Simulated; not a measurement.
## ZrRu: formation energy and pressure against volume per atom

Results calculated with an electronic-structure code, not measured. Plane-wave density functional theory, PAW datasets, Gaussian smearing 0.05 eV: one cell in which all forces lie under 0.002 eV/angstrom; stress (xx yy zz yz xz xy) and pressure positive in compression; site moments are of spin alone; formation energy from the elements run alike, uncorrected.

Cell of the first row (space group Pm-3m, No. 221):
```
cell vectors (Å)
   3.2093     0.0000     0.0000
   0.0000     3.2093     0.0000
   0.0000     0.0000     3.2093
atoms (fractions of the cell vectors)
Zr  0.00000  0.00000  0.00000
Ru  0.50000  0.50000  0.50000
```

Settings of every row: paw set soft_2; functional PBE; spin treatment none; moment partition spheres; spin axis none; wave cutoff 420 eV; k mesh 10x10x10; SCF start atoms; lower state search light; symmetry use detected.

Atom first moment, atom hubbard u: 0 on all atoms.

```
row  volume per atom (Å³)  formation energy (eV per atom)  pressure (GPa)  energy above relaxed cell (meV per atom)
  1                16.527                         -0.6187           11.74                                     33.62
  2                16.789                          -0.635            8.20                                     17.29
  3                17.139                         -0.6481            3.89                                      4.19
  4                17.336                         -0.6515            1.65                                      0.79
  5                17.489                         -0.6523            0.00                                         0
  6                17.527                         -0.6522           -0.40                                      0.04
  7                17.839                         -0.6484           -3.51                                      3.87
  8                18.188                         -0.6372           -6.68                                     15.04
  9                18.713                               ?               ?                                         ?
 10                19.238                         -0.5668          -14.38                                     85.49
```

Question: what formation energy and pressure should row 9 give?

Worked fit of formation energy. Take u = (V_r/V)^(2/3) − 1 with V_r = 17.489 Å³ an atom, which is twice the finite (Eulerian) strain; such expansions in the strain, on which the Birch-Murnaghan equation of state is built, carry the rest volume and the bulk modulus. The shown rows have u = 0.03844, 0.02761, 0.01357, 0.00588, 0, -0.00145, -0.01312, -0.02579, -0.06157. Least squares give formation energy = −0.65228 − 0.001 × u + 22.666 × u² + 2.17 × u³ eV per atom; a parabola predicts inner rows, each left out in turn, worse (root mean square 6.3e-05 against 3e-05 eV per atom). All shown rows lie on it to the printed digit. The withheld row has u = -0.0441, so the fit gives −0.65228 − 0.001 × (-0.0441) + 22.666 × (-0.0441)² + 2.17 × (-0.0441)³ = -0.6083 eV per atom.

The calculation gave -0.6083 eV per atom. The fit meets it to the printed digit.

Worked fit of pressure. Take u = (V_r/V)^(2/3) − 1 with V_r = 17.489 Å³ an atom, which is twice the finite (Eulerian) strain; such expansions in the strain, on which the Birch-Murnaghan equation of state is built, carry the rest volume and the bulk modulus. The shown rows have u = 0.03844, 0.02761, 0.01357, 0.00588, 0, -0.00145, -0.01312, -0.02579, -0.06157. Least squares give pressure = −0.001 + 277.6 × u + 716.3 × u² GPa; a straight line predicts inner rows, each left out in turn, worse (root mean square 0.56 against 0.0085 GPa). The rows lie off it by 0.01, -0.01, -0.01, -0.01, 0.00, 0.00, 0.01, 0.00, 0.00. The pressure vanishes at u = 0.0000, or V = 17.49 Å³ an atom, and there the bulk modulus at fixed shape and fractions is B = −V dP/dV = (2/3)(1 + u) dP/du = 185 GPa. The withheld row has u = -0.0441, so the fit gives −0.001 + 277.6 × (-0.0441) + 716.3 × (-0.0441)² = -10.85 GPa.

The calculation gave -10.85 GPa. The fit meets it to the printed digit.

The other values of row 9: energy above relaxed cell 43.95 meV per atom.

Time and hardware: 10 timed runs behind this (PBE single point; inputs of 2 atoms) took 1 to 1.4 s of wall time each (median 1.1 s), on 2 threads of Arm Neoverse V1. Launch command: `dft run input.yaml --threads 2 --pin off --max-ram 2662MiB --backend cpu --events-out ev --progress --plain --runs-dir out`. The hosts were shared, so the times are rough. The program was a development build.
